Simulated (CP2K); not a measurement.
# TaN (F-43m) in CP2K: notebook

One crystal, TaN, is run at these levels: LDA, PBEsol, TASK; tasks: band structure.

All numbers are computed with CP2K 2026.2; they aren't measurements. Logs are shortened: lines on timing, memory, paths and dates and some standing lists are left out, and cuts for length are marked.

**1. The crystal as given**

Symmetry: F-43m, No. 216, cubic system. The conventional cell has a = 4.982 Å, b = 4.982 Å, c = 4.982 Å, α = 90.00°, β = 90.00°, γ = 90.00°. Ta (site symmetry -43m) is surrounded by 4 N at 2.16 Å. N (site symmetry -43m) is surrounded by 4 Ta at 2.16 Å.

The cell comes from a database or a generator and needn't be the stable form of this composition.

**2. Band structure, LDA**

The input, tan_bands.inp:

```
&GLOBAL
  PROJECT tan_bands
  RUN_TYPE ENERGY_FORCE
  PRINT_LEVEL LOW
&END GLOBAL
&FORCE_EVAL
  METHOD QS
  STRESS_TENSOR ANALYTICAL
  &DFT
    BASIS_SET_FILE_NAME BASIS_MOLOPT_UZH
    POTENTIAL_FILE_NAME POTENTIAL_UZH
    &MGRID
      CUTOFF 675
      REL_CUTOFF 60
      NGRIDS 5
    &END MGRID
    &QS
      METHOD GPW
      EPS_DEFAULT 1.0E-10
    &END QS
    &KPOINTS
      SCHEME MONKHORST-PACK 9 9 9
      GAMMA_CENTERED T
      SYMMETRY T
      SYMMETRY_BACKEND SPGLIB
    &END KPOINTS
    &SCF
      SCF_GUESS ATOMIC
      EPS_SCF 1.0E-6
      MAX_SCF 100
      ADDED_MOS 13
      CHOLESKY OFF
      EPS_EIGVAL 1.0E-7
      &DIAGONALIZATION ON
        ALGORITHM STANDARD
      &END DIAGONALIZATION
      &MIXING ON
        METHOD BROYDEN_MIXING
        ALPHA 0.4
        BETA 1.5
        NBUFFER 8
      &END MIXING
      &SMEAR ON
        METHOD FERMI_DIRAC
        ELECTRONIC_TEMPERATURE [K] 580.226
      &END SMEAR
    &END SCF
    &XC
      &XC_FUNCTIONAL
        &LDA_X
        &END LDA_X
        &LDA_C_PW
        &END LDA_C_PW
      &END XC_FUNCTIONAL
    &END XC
    &PRINT
      &KPOINTS ON
      &END KPOINTS
      &MULLIKEN ON
      &END MULLIKEN
      &MO ON
        ENERGIES T
        OCCUPATION_NUMBERS T
        &EACH
          QS_SCF 0
        &END EACH
        ADD_LAST NUMERIC
      &END MO
      &LOWDIN ON
      &END LOWDIN
      &HIRSHFELD ON
        SHAPE_FUNCTION DENSITY
      &END HIRSHFELD
      &BAND_STRUCTURE
        FILE_NAME bands.bs
        ADDED_MOS 4
        &KPOINT_SET
          UNITS B_VECTOR
          NPOINTS 6
          SPECIAL_POINT GAMMA 0.00000000 0.00000000 0.00000000
          SPECIAL_POINT X 0.50000000 0.00000000 0.50000000
          SPECIAL_POINT W 0.50000000 0.25000000 0.75000000
          SPECIAL_POINT K 0.37500000 0.37500000 0.75000000
          SPECIAL_POINT GAMMA 0.00000000 0.00000000 0.00000000
          SPECIAL_POINT L 0.50000000 0.50000000 0.50000000
          SPECIAL_POINT U 0.62500000 0.25000000 0.62500000
          SPECIAL_POINT W 0.50000000 0.25000000 0.75000000
          SPECIAL_POINT L 0.50000000 0.50000000 0.50000000
          SPECIAL_POINT K 0.37500000 0.37500000 0.75000000
        &END KPOINT_SET
        &KPOINT_SET
          UNITS B_VECTOR
          NPOINTS 6
          SPECIAL_POINT U 0.62500000 0.25000000 0.62500000
          SPECIAL_POINT X 0.50000000 0.00000000 0.50000000
        &END KPOINT_SET
      &END BAND_STRUCTURE
    &END PRINT
  &END DFT
  &SUBSYS
    &CELL
      A 3.5230093054 0.0000000000 0.0000000000
      B 1.7615046527 3.0510155562 0.0000000000
      C 1.7615046527 1.0170051854 2.8765250524
      PERIODIC XYZ
    &END CELL
    &COORD
      SCALED
      Ta  0.0000000000 0.0000000000 0.0000000000
      N   0.2500000000 0.2500000000 0.2500000000
    &END COORD
    &KIND Ta
      BASIS_SET TZVP-MOLOPT-PBE-GTH-q13
      POTENTIAL GTH-PBE-q13
    &END KIND
    &KIND N
      BASIS_SET TZVP-MOLOPT-PBE-GTH-q5
      POTENTIAL GTH-PBE-q5
    &END KIND
    &PRINT
      &ATOMIC_COORDINATES ON
      &END ATOMIC_COORDINATES
      &CELL ON
      &END CELL
    &END PRINT
  &END SUBSYS
  &PRINT
    &FORCES ON
    &END FORCES
    &STRESS_TENSOR ON
    &END STRESS_TENSOR
  &END PRINT
&END FORCE_EVAL
```

Potentials or basis: POTENTIAL_UZH Ta GTH-PBE-q13, N GTH-PBE-q5; TZVP-MOLOPT-PBE-GTH basis.

Started as:

```bash
$ OMP_NUM_THREADS=1 cp2k.psmp -i tan_bands.inp -o tan_bands.out
```

tan_bands.out:

```text

 CP2K| version string:                                       CP2K version 2026.2
 CP2K| Input file name                                             tan_bands.inp

 GLOBAL| Force Environment number                                              1
 GLOBAL| Basis set file name                                    BASIS_MOLOPT_UZH
 GLOBAL| Potential file name                                       POTENTIAL_UZH
 GLOBAL| MM Potential file name                                     MM_POTENTIAL
 GLOBAL| Coordinate file name                                      __STD_INPUT__
 GLOBAL| Method name                                                        CP2K
 GLOBAL| Project name                                                  tan_bands
 GLOBAL| Run type                                                   ENERGY_FORCE
 GLOBAL| FFT library                                                       FFTW3
 GLOBAL| Diagonalization library                                       ScaLAPACK
 GLOBAL| Cholesky decomposition library                                ScaLAPACK
 GLOBAL| DGEMM library                                                      BLAS
 GLOBAL| Direct generalized diagonalization requested                          F
 GLOBAL| Matrix multiplication library                                 ScaLAPACK
 GLOBAL| Global print level                                                  LOW
 GLOBAL| Total number of message passing processes                             1
 GLOBAL| Number of threads for this process                                    1
 GLOBAL| CPU model name                                                  UNKNOWN

 CELL| Volume [angstrom^3]:                                            30.919066
 CELL| Vector a [angstrom]:       3.523     0.000     0.000   |a| =     3.523009
 CELL| Vector b [angstrom]:       1.762     3.051     0.000   |b| =     3.523009
 CELL| Vector c [angstrom]:       1.762     1.017     2.877   |c| =     3.523009
 CELL| Angle (b,c), alpha [degree]:                                    60.000000
 CELL| Angle (a,c), beta  [degree]:                                    60.000000
 CELL| Angle (a,b), gamma [degree]:                                    60.000000
 CELL| Numerically orthorhombic:                                              NO
 CELL| Periodicity                                                           XYZ

 CELL_REF| Volume [angstrom^3]:                                        30.919066
 CELL_REF| Vector a [angstrom     3.523     0.000     0.000   |a| =     3.523009
 CELL_REF| Vector b [angstrom     1.762     3.051     0.000   |b| =     3.523009
 CELL_REF| Vector c [angstrom     1.762     1.017     2.877   |c| =     3.523009
 CELL_REF| Angle (b,c), alpha [degree]:                                60.000000
 CELL_REF| Angle (a,c), beta  [degree]:                                60.000000
 CELL_REF| Angle (a,b), gamma [degree]:                                60.000000
 CELL_REF| Numerically orthorhombic:                                          NO
 CELL_REF| Periodicity                                                       XYZ

[... 8 lines left out ...]
 TOTAL NUMBERS AND MAXIMUM NUMBERS

  Total number of            - Atomic kinds:                                   2
[... 144 lines left out ...]
 MO|      6               0.134041               3.647441               2.000000
[... 383 lines left out ...]
 MO|     21               1.169589              31.826129               0.000000
 MO|     22               1.293965              35.210575               0.000000
 MO| Sum:                                                              18.027790
 MO| E(Fermi):            0.370420 a.u.         10.079636 eV
 MO| Band gap:            0.086122 a.u.          2.343486 eV

 [... the levels of further k-points ...]

 !-----------------------------------------------------------------------------!
                     Mulliken Population Analysis

 #  Atom  Element  Kind  Atomic population                           Net charge
       1     Ta       1         11.839465                              1.160535
       2     N        2          6.160535                             -1.160535
 # Total charge                             18.000000                  0.000000

 !-----------------------------------------------------------------------------!

 !-----------------------------------------------------------------------------!
                           Hirshfeld Charges

  #Atom  Element  Kind  Ref Charge     Population                    Net charge
      1       Ta     1      13.000         12.674                         0.326
      2       N      2       5.000          5.326                        -0.326

  Total Charge                                                            0.000
 !-----------------------------------------------------------------------------!

 LOWDIN POPULATION ANALYSIS

 #  Atom  Element  Kind  Atomic population                           Net charge
       1     Ta       1         13.139575                             -0.139575
       2     N        2          4.860425                              0.139575
 # Total charge                             18.000000                  0.000000

 KPOINTS| Band Structure Calculation
 KPOINTS| Number of k-point sets                                               2
 KPOINTS| Number of added MOs/bands                                            4
 KPOINTS| Number of k-points in set    1                                      55
 KPOINTS| In units of b-vector [2pi/Bohr]
 KPOINTS| Special point     1       GAMMA     0.000000     0.000000     0.000000
 KPOINTS| Special point     2           X     0.500000     0.000000     0.500000
 KPOINTS| Special point     3           W     0.500000     0.250000     0.750000
 KPOINTS| Special point     4           K     0.375000     0.375000     0.750000
 KPOINTS| Special point     5       GAMMA     0.000000     0.000000     0.000000
 KPOINTS| Special point     6           L     0.500000     0.500000     0.500000
 KPOINTS| Special point     7           U     0.625000     0.250000     0.625000
 KPOINTS| Special point     8           W     0.500000     0.250000     0.750000
 KPOINTS| Special point     9           L     0.500000     0.500000     0.500000
 KPOINTS| Special point    10           K     0.375000     0.375000     0.750000
 KPOINTS| Number of k-points in set    2                                       7
 KPOINTS| In units of b-vector [2pi/Bohr]
 KPOINTS| Special point     1           U     0.625000     0.250000     0.625000
 KPOINTS| Special point     2           X     0.500000     0.000000     0.500000

 ENERGY| Total FORCE_EVAL ( QS ) energy [hartree]            -68.042798514484616

 FORCES| Atomic forces [hartree/bohr]
 FORCES|   Atom     x               y               z               |f|
 FORCES|      1 -4.13549774E-10 -6.26717420E-11  1.60126589E-09   1.65499354E-09
 FORCES|      2  4.12686920E-10  6.18193002E-11 -1.60129494E-09   1.65477418E-09
 FORCES| Sum    -8.62853886E-13 -8.52441766E-13 -2.90424720E-14
 FORCES| Total atomic force                                       1.21326718E-12

 STRESS| Analytical stress tensor [bar]
 STRESS|                        x                   y                   z
 STRESS|      x       -3.36667269132E+05  -4.26786996425E-04   1.47853972555E-02
 STRESS|      y       -4.26786996425E-04  -3.36667241144E+05  -6.11139205967E-02
 STRESS|      z        1.47853972555E-02  -6.11139205967E-02  -3.36667280059E+05
 STRESS| 1/3 Trace                                            -3.36667263445E+05
 STRESS| Determinant                                          -3.81594992212E+16

 STRESS| Eigenvectors and eigenvalues of the analytical stress tensor [bar]
 STRESS|                        1                   2                   3
 STRESS| Eigenvalues  -3.36667327118E+05  -3.36667267883E+05  -3.36667195334E+05
 STRESS|      x          -0.199588180444      0.972037120176     -0.123727099805
 STRESS|      y           0.567060386835      0.217554020236      0.794426060727
 STRESS|      z           0.799128948237      0.088397314880     -0.594624956432
```

Wall time 69 s (1 thread of Arm Neoverse V1, shared host); peak memory 0.38 GiB.

Results:

```
Free energy            : -1851.5387 eV
Pressure               : -33.7 GPa
Band gap on the k mesh : none (metal or under the smearing width)
Mulliken charges       : Ta +1.16; N -1.16 e
Hirshfeld charges      : Ta +0.33; N -0.33 e
```

Levels at the corners of the path, in eV from the Fermi level:
```csv
point,band 5,band 6,band 7,band 8,band 9,band 10,band 11,band 12,band 13,band 14
Γ,-16.52,-6.06,-6.06,-6.06,-1.36,0.40,0.40,4.93,4.93,4.93
X,-15.27,-7.39,-4.35,-4.35,-2.02,0.73,1.79,2.58,2.58,8.34
W,-15.26,-6.21,-5.80,-4.31,-2.17,-0.06,1.56,2.93,4.24,8.35
K,-15.29,-6.74,-4.96,-4.70,-2.09,0.76,0.83,3.51,3.53,7.92
Γ,-16.52,-6.06,-6.06,-6.06,-1.36,0.40,0.40,4.93,4.93,4.93
L,-15.58,-6.39,-5.52,-5.52,0.34,0.92,0.92,3.42,3.42,3.42
U,-15.29,-6.74,-4.96,-4.70,-2.09,0.76,0.83,3.51,3.53,7.92
W,-15.26,-6.21,-5.80,-4.31,-2.17,-0.06,1.56,2.93,4.24,8.35
L,-15.58,-6.39,-5.52,-5.52,0.34,0.92,0.92,3.42,3.42,3.42
K,-15.29,-6.74,-4.96,-4.70,-2.09,0.76,0.83,3.51,3.53,7.92
U,-15.29,-6.74,-4.96,-4.70,-2.09,0.76,0.83,3.51,3.53,7.92
X,-15.27,-7.39,-4.35,-4.35,-2.02,0.73,1.79,2.58,2.58,8.34
```

Caveat: Mulliken charges move with the basis; the potentials were made for another functional, which shifts forces and pressure; the pressure on the cell as given is tens of GPa; spin-orbit coupling is left out, which moves the levels of the heavy elements; the basis of atomic orbitals isn't converged, which shifts pressures, moduli and gaps.

**3. Band structure, PBEsol**

tan_bands.inp, as its differences from that of step 2:

```diff
@@ -49,6 +49,6 @@
       &XC_FUNCTIONAL
-        &LDA_X
-        &END LDA_X
-        &LDA_C_PW
-        &END LDA_C_PW
+        &GGA_X_PBE_SOL
+        &END GGA_X_PBE_SOL
+        &GGA_C_PBE_SOL
+        &END GGA_C_PBE_SOL
       &END XC_FUNCTIONAL
```

Potentials or basis: POTENTIAL_UZH Ta GTH-PBE-q13, N GTH-PBE-q5; TZVP-MOLOPT-PBE-GTH basis.

Started as:

```bash
$ OMP_NUM_THREADS=1 cp2k.psmp -i tan_bands.inp -o tan_bands.out
```

Run time: 73 s. Hardware: 1 thread of Arm Neoverse V1, shared host; peak memory 0.39 GiB.

It converged, with:

```yaml
Free_energy: -1852.1634 eV
Pressure: -31.6 GPa
Band_gap_on_the_k_mesh: none (metal or under the smearing width)
Mulliken_charges: Ta +1.13; N -1.13 e
Hirshfeld_charges: Ta +0.34; N -0.34 e
```

Levels at the corners of the path, in eV from the Fermi level:
```
point  band 6  band 7  band 8  band 9  band 10  band 11  band 12  band 13
    Γ   -6.07   -6.07   -6.07   -1.39     0.42     0.42     4.91     4.91
    X   -7.39   -4.37   -4.37   -2.05     0.74     1.80     2.57     2.57
    W   -6.22   -5.79   -4.33   -2.20    -0.07     1.57     2.92     4.22
    K   -6.74   -4.98   -4.72   -2.11     0.75     0.83     3.50     3.52
    Γ   -6.07   -6.07   -6.07   -1.39     0.42     0.42     4.91     4.91
    L   -6.41   -5.53   -5.53    0.31     0.92     0.92     3.40     3.40
    U   -6.74   -4.98   -4.72   -2.11     0.75     0.83     3.50     3.52
    W   -6.22   -5.79   -4.33   -2.20    -0.07     1.57     2.92     4.22
    L   -6.41   -5.53   -5.53    0.31     0.92     0.92     3.40     3.40
    K   -6.74   -4.98   -4.72   -2.11     0.75     0.83     3.50     3.52
    U   -6.74   -4.98   -4.72   -2.11     0.75     0.83     3.50     3.52
    X   -7.39   -4.37   -4.37   -2.05     0.74     1.80     2.57     2.57
```

Caveat: Mulliken charges move with the basis; the pressure on the cell as given is tens of GPa; the potentials were made for another functional, which shifts forces and pressure; spin-orbit coupling is left out, which moves the levels of the heavy elements; the basis of atomic orbitals isn't converged, which shifts pressures, moduli and gaps.

**4. Band structure, TASK**

tan_bands.inp, as its differences from that of step 3:

```diff
@@ -49,6 +49,6 @@
       &XC_FUNCTIONAL
-        &GGA_X_PBE_SOL
-        &END GGA_X_PBE_SOL
-        &GGA_C_PBE_SOL
-        &END GGA_C_PBE_SOL
+        &MGGA_X_TASK
+        &END MGGA_X_TASK
+        &LDA_C_PW
+        &END LDA_C_PW
       &END XC_FUNCTIONAL
```

Started as:

```bash
$ OMP_NUM_THREADS=1 cp2k.psmp -i tan_bands.inp -o tan_bands.out
```

It took 3.4 min on 1 thread of Arm Neoverse V1, shared host; peak memory 0.4 GiB.

The run converged. Its results:

```
Free energy            : -1857.2560 eV
Pressure               : -26.0 GPa
Band gap on the k mesh : none (metal or under the smearing width)
Mulliken charges       : Ta +1.19; N -1.19 e
Hirshfeld charges      : Ta +0.41; N -0.41 e
```

Levels at the corners of the path, in eV from the Fermi level:
```
point  band 7  band 8  band 9  band 10  band 11  band 12
    Γ   -7.07   -7.07   -1.76     0.52     0.52     5.17
    X   -5.21   -5.21   -2.70     1.01     2.03     2.59
    W   -6.64   -5.17   -2.85    -0.07     1.81     2.92
    K   -5.83   -5.58   -2.69     0.86     0.91     3.59
    Γ   -7.07   -7.07   -1.76     0.52     0.52     5.17
    L   -6.43   -6.43    0.03     1.08     1.08     3.49
    U   -5.83   -5.58   -2.69     0.86     0.91     3.59
    W   -6.64   -5.17   -2.85    -0.07     1.81     2.92
    L   -6.43   -6.43    0.03     1.08     1.08     3.49
    K   -5.83   -5.58   -2.69     0.86     0.91     3.59
    U   -5.83   -5.58   -2.69     0.86     0.91     3.59
    X   -5.21   -5.21   -2.70     1.01     2.03     2.59
```

Caveat: Mulliken charges move with the basis; the potentials were made for another functional, which shifts forces and pressure; spin-orbit coupling is left out, which moves the levels of the heavy elements; the basis of atomic orbitals isn't converged, which shifts pressures, moduli and gaps.

**5. Summary**

| level | gap on the mesh (eV) | pressure (GPa) |
| --- | --- | --- |
| LDA | none | -33.7 |
| PBEsol | none | -31.6 |
| TASK | none | -26.0 |

Alike in all rows: task band structure; potentials or basis POTENTIAL_UZH Ta GTH-PBE-q13, N GTH-PBE-q5; TZVP-MOLOPT-PBE-GTH basis; no spin polarisation; cell as given; k mesh 9 × 9 × 9; smearing fermi-dirac 0.05 eV.

Caveats: the potentials were made for another functional, which shifts forces and pressure; spin-orbit coupling is left out, which moves the levels of the heavy elements; the basis of atomic orbitals isn't converged, which shifts pressures, moduli and gaps; the pressure on the cell as given is tens of GPa (some runs).

Absolute energies hang on the potentials; compare differences alone.
